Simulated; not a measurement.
Two states of NiPbF6

```
CELL_PARAMETERS angstrom
2.72587 4.65486 0.00746
-2.42980 4.48392 0.08389
-0.16715 -2.99901 4.46882
ATOMIC_POSITIONS crystal
Pb 0.51556 0.50553 0.50078
Ni 0.99164 0.01801 0.00986
F 0.23920 0.60615 0.77637
F 0.92589 0.24230 0.72812
F 0.64292 0.92119 0.77665
F 0.74226 0.41784 0.25150
F 0.09664 0.77389 0.27904
F 0.36283 0.08324 0.23480
```

Level: r2SCAN; 500 eV; 4×4×4 (shifted by 0.5, 0.5, 0.5 steps) mesh; fermi-dirac occupations (width 0.1 eV); the program, fixed geometry.

State A: Ni2 up (collinear spin). State B: no moments (no spin polarisation).

Question: Compare the two self-consistent states.

Answer: State A is lower by 189.1 meV an atom at zero smearing; in free energy at this smearing B lies +179.8 meV an atom from A.

| state | free energy (meV/atom) | largest moment in a small sphere (μB) | net moment (μB/cell) | gap on mesh (eV) | pressure (GPa) | largest force (eV/Å) |
| --- | --- | --- | --- | --- | --- | --- |
| A | 0.0 | 1.66 | 2.01 | 0.79 | 1.2 | 2.75 |
| B | 179.8 | 0.00 | 0.00 | metal | 1.2 | 2.79 |

Origin: a strained cell with displaced atoms, so it need not be a known compound. Caveats: an odd or shifted mesh can miss the band edges, so this level's true gap may be smaller; no spin-orbit coupling, which can shift this gap by tenths of an eV; atoms or cell far from equilibrium; gaps of Fe, Co and Ni magnets come out low on these datasets; the Fermi level lies in a narrow band between gaps, which spin or distortion may split; the k mesh is coarse if the cell is a metal.

Cost: of two timed runs behind this (inputs of 8 atoms), the shorter took 1.9 min of wall time and the longer 2.9 min, on one thread (processor not recorded). The program was a development build.
